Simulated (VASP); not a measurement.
BAs, 2 atoms in the cell. The cell holds a slab with vacuum, 2 atoms: a = 3.445 Å, b = 3.445 Å, c = 28.000 Å, α = 90.00°, β = 90.00°, γ = 120.00°. The cell was built by a generator and needn't be a form met in nature.

| Quantity | Value |
| --- | --- |
| Program | VASP 6.6.1 |
| Task | single point |
| Functional | PBE |
| Dispersion | D3(BJ) |
| Potentials or basis | VASP PAW PBE potentials, release 64 (B, As) |
| Cutoff | 520 eV |
| k mesh | 6 × 6 × 1 |
| Occupations | gaussian, width 0.1 eV |
| Spin | no spin polarisation |
| Dipole correction | yes |
| Further INCAR settings | ALGO = Normal; EDIFF = 1e-06; NBANDS = 11 |

Potentials or basis: VASP PAW PBE potentials, release 64 (B, As).

Command:

```bash
$ cat potpaw_PBE.64/B/POTCAR potpaw_PBE.64/As/POTCAR > POTCAR
$ mpirun -np 1 vasp_std > vasp.out
```

Hardware: 1 thread of AMD EPYC 7R43 64-Core Processor (Zen 3) (shared host).

Problem. How long does it take, and how much memory?

Solution. Wall time 39 s on 1 thread of AMD EPYC 7R43 64-Core Processor (Zen 3) (shared host), peak memory 0.36 GiB. Counts: scf iterations 21, k points 7.
